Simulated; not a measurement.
Level of theory: DFT PBE, scalar-relativistic, plane waves, PAW. All cells share a 420 eV cutoff and Γ-centred k meshes spaced at most about 0.3 Å⁻¹ (about 0.25 or finer for metals, 2π included). No spin polarisation in the final relaxations.

Temperature and zero-point effects are left out.

Two forms of AlAs were relaxed alike.

A.

```
Al As
1.0
    -1.85304    1.85304    5.45976
     1.85304   -1.85304    5.45976
     1.85304    1.85304   -5.45976
Al As
2 2
Direct
  0.00000 0.00000 0.00000
  0.75000 0.25000 0.50000
  0.50000 0.50000 0.00000
  0.25000 0.75000 0.50000
```

B.

```
Al As
1.0
     3.78768    0.00000    0.00000
    -1.89384    3.28022    0.00000
     0.00000    0.00000   11.97488
Al As
4 4
Cartesian
  0.0000 2.1868 10.4649
  1.8938 1.0934 1.5100
  1.8938 1.0934 4.4775
  0.0000 2.1868 7.4974
  1.8938 1.0934 8.9812
  0.0000 0.0000 0.0000
  0.0000 2.1868 2.9937
  0.0000 0.0000 5.9874
```

Question: Which form is favoured at zero pressure, and by what margin per atom?

Answer: B is lower, by 0.32 eV/atom. A has space group I4_1/amd (No. 141), 18.7 Å³/atom and no gap on its mesh; B has space group P6_3/mmc (No. 194), 18.6 Å³/atom and no gap. Counting As atoms around Al (those within 1.25 times the shortest such distance or 1.15 times the sum of covalent radii), A has Al 4 and B has Al 6. Both come from invented guesses. The part of the Crystallography Open Database at hand lists AlAs in space group No. 216, which no cell shown has.

No dispersion correction is applied, so the spacing and binding between layers, chains or molecules are poorly described (I4_1/amd), and this can change margins and order among such cells. Cells relaxed within their symmetry can be saddle points.

Timing: of two of the runs behind this (PBE cell relaxation; inputs of 4 to 8 atoms), the shorter took 91 s of wall time and the longer 5.4 min, on one thread of Arm Neoverse N1 or Arm Neoverse V1. Launch command: `dft run input.yaml --threads 1 --pin off --max-ram 2048MiB --backend cpu --events-out ev --progress --plain --runs-dir out`. The hosts were shared, and the program was a development build.
